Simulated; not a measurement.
# Two states of NbN

```
Nb N
1.0
     2.26221    2.26221    0.00000
    -2.26221    2.26221    0.00000
     0.00000    0.00000    4.52442
Nb N
2 2
Direct
  0.00000 0.00000 0.00000
  0.50000 0.50000 0.50000
  0.00000 0.00000 0.50000
  0.50000 0.50000 0.00000
```

The numbers come from plane-wave PAW DFT: r2SCAN, with U_eff = 1.99 eV on Nb d (all-electron-ortho-atomic projectors), 500 eV, 7×7×5 Γ-centred k points, fermi-dirac occupations (width 0.0295 eV). Nothing was relaxed.

State A: Nb1 up, Nb2 down (collinear spin). State B: no moments (collinear spin).

Question: Compare the two self-consistent states.

Answer: State A is lower by 18.1 meV an atom at zero smearing.

| state | free energy (meV/atom) | largest moment in a small sphere (μB) | net moment (μB/cell) | gap on mesh (eV) | pressure (GPa) | largest force (eV/Å) |
| --- | --- | --- | --- | --- | --- | --- |
| A | 0.0 | 0.56 | 0.00 | metal | -14.7 | 0.00 |
| B | 17.9 | 0.00 | 0.00 | metal | -19.7 | 0.00 |

Origin: a known structure type with other elements, at an estimated volume, so it need not be a known compound. Caveats: atoms or cell far from equilibrium.

Cost: of two timed runs behind this (inputs of 4 atoms), the shorter took 4 min of wall time and the longer 5.5 min, on one thread (processor not recorded). The program was a development build.
